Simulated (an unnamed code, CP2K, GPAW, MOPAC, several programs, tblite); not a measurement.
**ZnSnP2 from cheap methods to r2SCAN**

ZnSnP2 is computed with 11 methods, from the cheapest up to r2SCAN.

Program: MOPAC, tblite, CP2K, GPAW, the unnamed code (versions at each run). Level of theory: no spin polarisation, static lattice; gaps from single points on the cell relaxed beforehand with r²SCAN. These are calculated values, not measurements.

## Step 1: The starting structure

It takes space group P-4m2 (No. 115, tetragonal). Conventional cell: a = 4.005 Å, b = 4.005 Å, c = 5.630 Å, α = 90.00°, β = 90.00°, γ = 90.00°. Around Zn (site symmetry -4m2) lie 4 P at 2.38 Å. P (site symmetry 2mm) has 2 Zn at 2.38 Å and 2 Sn at 2.52 Å as nearest neighbours. Around Sn (site symmetry -4m2) lie 4 P at 2.52 Å.

Structure file:

```
Zn P Sn
1.0
     4.00522    0.00000    0.00000
     0.00000    4.00522    0.00000
     0.00000    0.00000    5.62997
Zn P Sn
1 2 1
Direct
  0.00000 0.00000 0.00000
  0.00000 0.50000 0.22692
  0.50000 0.00000 0.77308
  0.50000 0.50000 0.50000
```

The structure type (II-IV-V2 ordering on zincblende lattice) is imposed and need not be the compound's stable one.

**Question.** The methods are PM6, PM7, GFN1-xTB (tblite), GFN2-xTB (tblite), PBE/DZVP, PBE/single-zeta, PBE/SZV, coarse PBE, GLLB-SC, PBE, r2SCAN. What gap does r2SCAN give on this cell, and which other methods (full PBE left aside) come nearest to r2SCAN and farthest in gap, volume and bulk modulus?

```
                                               quantity                                                               value
                                                 r2SCAN                               gap 0.86 eV, 22.58 Å³/atom, B₀ 76 GPa
         gap: nearest and farthest of the other methods                                  PBE/SZV (+0.03 eV), PM7 (+4.77 eV)
      volume: nearest and farthest of the other methods                        GFN2-xTB (tblite) (+1.1 %), PBE/SZV (+8.5 %)
bulk modulus: nearest and farthest of the other methods  GFN1-xTB (tblite), PBE/DZVP, PBE/SZV (about 15 % off); PM7 (+99 %)
```

Among the 9 methods compared for the gap (full PBE left aside), PBE/SZV is nearest to r2SCAN and PM7 farthest. For the volume, of the 5 methods compared (full PBE left aside), GFN2-xTB (tblite) comes nearest to r2SCAN and PBE/SZV is farthest. For the bulk modulus (full PBE left aside), GFN1-xTB (tblite), PBE/DZVP, PBE/SZV tie for nearest to r2SCAN; PM7 is farthest. A minimal basis or a coarse cutoff and mesh shifts results by its own error, so closeness to r2SCAN can be chance. Cluster runs see only the k-points that fold onto the zone centre, so their gaps can miss the band edges. GLLB-SC is compared with its derivative discontinuity added. No volume is given for PM6, PBE/single-zeta, coarse PBE, which can hide a larger miss. r2SCAN is a yardstick, not the truth: it usually gives gaps below the measured ones. Spin-orbit coupling is left out throughout.

The unnamed code was a development build.
